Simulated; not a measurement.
**Charge transition levels of B started at a second open point in zincblende BN**

Supercell of 65 atoms (a = 7.212 Å, b = 7.212 Å, c = 7.212 Å, α = 90.00°, β = 90.00°, γ = 90.00°), the single k point (¼, ¼, ¼) without its symmetry partners, the program with PAW and plane waves, without spin–orbit coupling. Each charge state was relaxed with PBEsol; where several starts ran, each row takes the lowest. The valence top and gap of the host come from its small cell on a dense mesh, with the band extrema sought between the mesh points, lined up by the mean potential. Energies hold the monopole and alignment terms (assumed dielectric constant 7.1) and put the Fermi level at the host's valence top.

PBEsol (host gap 4.30 eV):

| charge | energy less that of q = +2 (eV) | moment (μB) | nearest atoms to the placed atom or the middle of the vacant sites (Å) |
| --- | --- | --- | --- |
| +2 | 0.000 | 1.0 | N 1.48, N 1.48, N 1.49, B 1.72 |
| 0 | 5.127 | 1.0 | N 1.42, N 1.55, B 1.59, B 1.61 |

Q: Where do the PBEsol transition levels lie? A level (q/q′) is [E(q′) − E(q)]/(q − q′).

A: Among the charges computed, from the valence top: (+2/0) at 2.56 eV, across charges that are missing here (it is a level only if those are never the lowest).

Each state relaxed from few starts and may have missed a lower structure; the structure can change with the charge, also beyond the atoms listed.

Of the two charge states, +2 is favoured over neutral for Fermi levels below 2.56 eV, somewhat above the middle of the PBEsol gap. The added boron thus acts as an electron donor towards holes in the lower part of the gap, as expected for an electropositive atom whose valence electrons are not all taken up by bonds to nitrogen. The geometry fits this picture: in the +2 state the three shortest contacts are to nitrogen, while in the neutral state two short B–B contacts appear, at 1.59 and 1.61 Å. This suggests that the two returned electrons partly enter B–B bonding states.

Both states have an odd electron count, so a moment of 1.0 μB is the smallest possible and fits one unpaired electron. The +1 state could pair all its electrons; whatever its energy, 2.56 eV is the mean of the (+2/+1) and (+1/0) levels, and says nothing about their order. The host gap of 4.30 eV is well below the known one, as is usual for a semilocal functional, so the level's position relative to the conduction band is uncertain.

Cost: 4 of the runs behind this (inputs of 2 to 65 atoms) needed 0.5 s to 1.7 min of wall time each, on 2 to 8 threads of AMD EPYC 7R13 or Arm Neoverse V2 (where recorded), plus one NVIDIA GB300 or H100 GPU for 2 of the runs. Among them: PBEsol single point (2 runs, 2 to 12 atoms), 0.5 to 3.6 s each on 7 to 8 threads, plus one NVIDIA GB300 GPU for one of the runs; PBEsol relaxation (65 atoms), 1.7 min on 7 threads. Launch command of the longest: `dft run in.yaml --threads 7 --pin off --max-ram 13300MiB --runs-dir r --events-out ev --progress --plain`. The times give a sense of scale, and aren't a controlled comparison. Some machines were shared, and the program was a development build.
